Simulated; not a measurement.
Trial structures of Si3Sn: starts and ends

Theory: DFT PBE, scalar-relativistic, plane waves, PAW. Settings: cutoff 420 eV, Γ-centred meshes spaced at most about 0.3 Å⁻¹, and about 0.25 Å⁻¹ or finer for metals (2π included), Gaussian smearing. No spin polarisation in the final relaxations.

Each guess was relaxed in cell and atoms at zero pressure, within the symmetry of its start. Temperature and zero-point effects are left out. Coordination counts Si atoms around Sn (those within 1.25 times the shortest such distance or 1.15 times the sum of covalent radii; a plus sign parts nearer from farther groups; the shortest distance is added where it exceeds 1.18 times the sum of covalent radii). For orderings, «n of Z unlike» gives the unlike atoms among the Z nearest shared sites at the start, averaged over those sites.

```csv
guess,made from,start group,V start (Å³/atom),end group,V end (Å³/atom),coordination at the end,gap on mesh (eV),E over the lowest end (meV/atom)
1,"Si/Sn on fcc sites, 4.0 of 12 unlike",P4/mmm,18.4,P4/mmm,18.3,Sn 10 from 3.1 Å,0,303
2,"Si/Sn on hcp sites, 3.0 of 12 unlike",P-6m2,18.4,P-6m2,19.7,Sn 6+2 from 3.0 Å,0,244
3,"Si/Sn on diamond sites, 2.0 of 4 unlike",P-4m2,18.4,P-4m2,23.9,Sn 4,0.22,0
4,"Si/Sn on fcc sites, 6.0 of 12 unlike",P4/mmm,18.4,?,?,?,?,?
5,"Si/Sn on fcc sites, 5.0 of 12 unlike",Cmmm,18.4,Cmmm,18.4,Sn 10+2,0,470
```

Guess 4 as it starts:

Space group P4/mmm (No. 123). a = 3.984 Å, b = 3.984 Å, c = 4.642 Å, α = 90.00°, β = 90.00°, γ = 90.00°
```tsv
atom	site	symmetry	x	y	z
Si	2f	mmm.	0.0000	0.5000	0.0000
Si	1d	4/mmm	0.5000	0.5000	0.5000
Sn	1b	4/mmm	0.0000	0.0000	0.5000
```

Question: Fill in the missing row: what does this guess relax into, and where does it rank?

Answer: It ends in space group P4/mmm (No. 123), with a = 3.905 Å, c = 4.893 Å, 18.7 Å³/atom and no gap. It lies 0.49 eV/atom over the lowest end, above guess 5 and so the highest of the set. Counting Si atoms around Sn, this end has Sn 4+8 and the lowest (guess 3) has Sn 4.

```yaml
crystal:
  lattice:
    - [3.90488, 0.00000, 0.00000]
    - [0.00000, 3.90488, 0.00000]
    - [0.00000, 0.00000, 4.89345]
  atoms:
    - { symbol: Si, position: [0.00000, 0.50000, 0.00000] }
    - { symbol: Si, position: [0.50000, 0.50000, 0.50000] }
    - { symbol: Si, position: [0.50000, 0.00000, 0.00000] }
    - { symbol: Sn, position: [0.00000, 0.00000, 0.50000] }
```

Formation energies are uncorrected and refer to the elements' standard structures at the same level. The references include grey tin.

Question: Is the lowest end bound against the elements?

Answer: No: its formation energy is +0.126 eV/atom. The separate elements lie lower, so it is unstable against them.

Kohn–Sham gaps at this level usually fall short of measured ones. Cells relaxed within their symmetry can be saddle points. A lower structure may well exist outside this small set. Some types were kept out of the candidates beforehand, so the set may lack a known form.

The diamond-derived ordering wins clearly, and it is both the most open end and the only one with a gap. With four valence electrons per atom, Si and Sn can fill the bonding states of a tetrahedral sp³ network and leave the antibonding states empty. Close packing gives up these directed bonds for metallic, more diffuse bonding. Guess 4 shows that a count of four near neighbours isn't enough: its four closest Si atoms lie in a plane with Sn, and the end is metallic.

Density alone doesn't set the ranking, since the three fcc-derived ends have similar volumes but span 303 meV/atom to 0.49 eV/atom. Their energy rises with the number of unlike neighbours at the start, which suggests a cost for Si–Sn contacts.

The positive formation energy of even the best end fits the known poor miscibility of Si and Sn. The size mismatch strains the shared network, while their similar electronegativities offer little ionic stabilisation in return.

Timing: 5 of the runs behind this (PBE cell relaxation; inputs of 4 atoms) took 2 to 19 min of wall time each (median 3.8 min), on one thread of Intel Xeon at 2.5 GHz (Skylake/Cascade Lake). Launch command: `dft run input.yaml --threads 1 --pin off --max-ram 2560MiB --backend cpu --events-out ev --progress --plain --runs-dir out`. The hosts were shared, and the program was a development build.
